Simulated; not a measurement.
A crystal in the diamond structure was computed with r²SCAN (all-electron LAPW, point nucleus), no spin polarisation, no spin–orbit coupling, Fermi–Dirac smearing of 0.1 eV, k-spacing 0.17 to 0.19 Å⁻¹. It has a₀ = 4.352 Å and B₀ = 135 GPa.

Question: Which is it?
A. Sb
B. H
C. O
D. I
E. Ge

Answer: C. The five: O 4.352 Å, 135 GPa; Ge 5.677 Å, 71 GPa; H 2.994 Å, 97 GPa; Sb 6.946 Å, 34 GPa; I 7.860 Å, 10.8 GPa.

Model structures, not the usual forms at ambient conditions (metastable or hypothetical): O, H, Sb, I.
